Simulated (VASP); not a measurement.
## CsBr: single point with r2SCAN

The system is CsBr.

```xyz
2
Lattice="0.0000 4.1728 4.1728 4.1728 0.0000 4.1728 4.1728 4.1728 0.0000" Properties=species:S:1:pos:R:3 pbc="T T T"
Cs    0.0000    0.0000    0.0000
Br    2.0864    2.0864    2.0864
```

The cell was built by a generator and needn't be a form met in nature.

The cell isn't the ideal one: hydrostatic strain +2.0%.

```
Program                : VASP 6.6.1
Task                   : single point
Functional             : r2SCAN
Potentials or basis    : VASP PAW PBE potentials, release 64 (Cs_sv, Br)
Cutoff                 : 520 eV
k mesh                 : 6 × 6 × 6
Occupations            : gaussian, width 0.01 eV
Spin                   : no spin polarisation
Dipole correction      : no
Further INCAR settings : ALGO = Normal; EDIFF = 1e-06; NBANDS = 15
```

```yaml
Pressure: -0.4 GPa
Band_gap_on_the_k_mesh: 4.50 eV, indirect (least direct gap 4.64 eV)
```

Levels at points of the mesh, in eV from the valence-band top:
| k point | band 4 | band 5 | band 6 | band 7 | band 8 | band 9 | band 10 | band 11 | band 12 | band 13 |
| --- | --- | --- | --- | --- | --- | --- | --- | --- | --- | --- |
| (0.00, 0.00, 0.00) | -6.69 | -6.69 | -0.14 | -0.14 | -0.14 | 4.50 | 7.70 | 7.70 | 8.45 | 8.45 |
| (0.50, 0.00, 0.00) | -6.71 | -6.69 | -0.18 | -0.08 | -0.08 | 6.24 | 6.63 | 7.48 | 7.48 | 8.58 |
| (0.50, 0.50, 0.00) | -6.73 | -6.65 | -0.29 | 0.00 | 0.00 | 6.04 | 6.45 | 8.50 | 8.57 | 8.57 |

Run time: 5.5 min on 1 thread of AMD EPYC 7R43 64-Core Processor (Zen 3), with other jobs on the host, peak memory 0.33 GiB.

Caveat: the PAW data sets were made with another functional, which shifts forces and pressure a little; spin-orbit coupling is left out, which moves the levels of the heavy elements. A k mesh can miss the band edges.
